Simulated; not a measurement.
Calculated with an electronic-structure code: NbRu, settings compared

Run with:

```bash
dft run input.yaml --threads 1 --pin off --max-ram 2560MiB --backend cpu --events-out ev --progress --plain --runs-dir out
```

The input file (plane waves):

```yaml
crystal:
  lattice:
    - [3.117572, 0.0, 0.0]
    - [0.0, 3.117572, 0.0]
    - [0.0, 0.0, 3.117572]
  atoms:
    - { symbol: Ru, position: [0.0, 0.0, 0.0] }
    - { symbol: Nb, position: [0.5, 0.5, 0.5] }
  symmetry: { tolerance: 0.0003 }
kpoints:
  mp_grid: { grid: [6, 6, 6], shift: [0, 0, 0] }
magnetization:
  spin_polarized: false
scf:
  occupations: { method: fermi_dirac }
hamiltonian:
  pseudopotentials: { kind: paw }
  xc: pbe
basis:
  ecutwfc: 420
output:
  forces: true
  stress: true
  eigenvalues: true
  write_density: true
  write_potential: true
  elf: true
  volumetric_format: npy
```

Origin of the cell: a known structure type with other elements, at an estimated volume, so it need not be a known compound.

The smearing width isn't typed, so it takes its default of 0.1 eV.

Output of this run (shortened):

```
SCF iter   1: F=—  HF=-10431.265350 eV  Δρ=5.50e-3  dr2=4.31e-3
SCF iter   2: F=—  HF=-10431.265715 eV  Δρ=3.04e-3  dr2=1.50e-3
SCF iter   3: F=—  HF=-10431.265527 eV  Δρ=2.22e-4  dr2=3.54e-6
SCF iter   4: F=—  HF=-10431.265533 eV  Δρ=6.53e-5  dr2=1.25e-6
SCF iter   5: F=-10431.265533 eV  HF=-10431.265533 eV  Δρ=6.39e-6  dr2=6.48e-9
SCF iter   6: F=-10431.265533 eV  HF=-10431.265533 eV  Δρ=2.08e-6  dr2=1.82e-9
SCF 1 converged in 6 iterations: F = -10431.265533 eV  dr2 = 1.82e-9
SCF converged after 6 iterations
Free energy (F): -10431.265533 eV
Harris-Foulkes:  -10431.265533 eV  (|F-HF|=1.48e-9)
Internal energy: -10431.172463 eV  (E = F + TS)
E sigma→0 (E₀):  -10431.218998 eV
Entropy (-TS):   -0.093069 eV (-46.535 meV/atom)
Fermi energy:    22.024080 eV
--- Per-component energies (eV) ---
  E_band       = -110.695889
  E_kinetic    = 913.899293
  E_local      = -1997.154323  (includes V_loc(G=0)·N_el)
  E_nonlocal   = 462.360806
  E_hartree    = 647.395800
  E_xc         = -367.984216
  E_vxc        = -454.668491  (∫ρ·V_xc dr)
  E_paw        = -6534.417786  (= ΣΔE_a)
  E_vpaw       = -329.923364  (= ΣTr[D̂ρ^β])
  E_aug_tail   = -0.000171  (compensation charges beyond the density's cutoff)
  E_ewald      = -3555.271865
  E_smearing   = -0.093069  (= −TS)
  Σ components = -10431.265533   (vs F -10431.265533, Δ=0.00e0)
--- Forces (eV/Å), atoms counted from 1 ---
  atom   1  Ru    -0.000000     0.000000     0.000000
  atom   2  Nb     0.000000     0.000000     0.000000
  max |Σ_I F_I| component: 0.0 eV/Å
--- Stress (GPa, compression-positive) ---
       14.822507       0.000000       0.000000
        0.000000      14.822507       0.000000
        0.000000       0.000000      14.822507
  P = ⅓ Tr σ = 14.8225 GPa (148.225 kbar)
```

The same input was run again with these changes:

1. `hamiltonian.xc` pbe → pbesol
2. `basis.ecutwfc` 420 → "550 eV"; `scf.lower_state_search` default → standard
3. `hamiltonian.hubbard` default → { sites: [{ species: Ru, l: d, u_eff: 3.0 }], double_counting: fll }
4. `scf.max_iter` default → 5

```json
{"run": "base", "end": "converged", "SCF iterations": "6", "P (GPa)": "14.82", "max force component (eV/Å)": "0.000", "moment (μB)": "–", "ΔE(σ→0) (meV/atom)": "0"}
{"run": "1", "end": "converged", "SCF iterations": "6", "P (GPa)": "6.41", "max force component (eV/Å)": "0.000", "moment (μB)": "–", "ΔE(σ→0) (meV/atom)": "–"}
{"run": "2", "end": "converged", "SCF iterations": "6", "P (GPa)": "14.80", "max force component (eV/Å)": "0.000", "moment (μB)": "–", "ΔE(σ→0) (meV/atom)": "-1.66"}
{"run": "3", "end": "converged", "SCF iterations": "9", "P (GPa)": "14.90", "max force component (eV/Å)": "0.000", "moment (μB)": "–", "ΔE(σ→0) (meV/atom)": "–"}
{"run": "4", "end": "converged", "SCF iterations": "5", "P (GPa)": "14.82", "max force component (eV/Å)": "0.000", "moment (μB)": "–", "ΔE(σ→0) (meV/atom)": "0.00"}
```

Energies are compared only where functional, datasets, charge and starting cell are the same.

Caveats of the base run: no moments, though an odd count or open d shells may carry them; the k mesh is coarse if the cell is a metal.

Time of the base run: 0.71 s of wall time on 1 CPU thread(s) of a shared host, from the program's own first density.
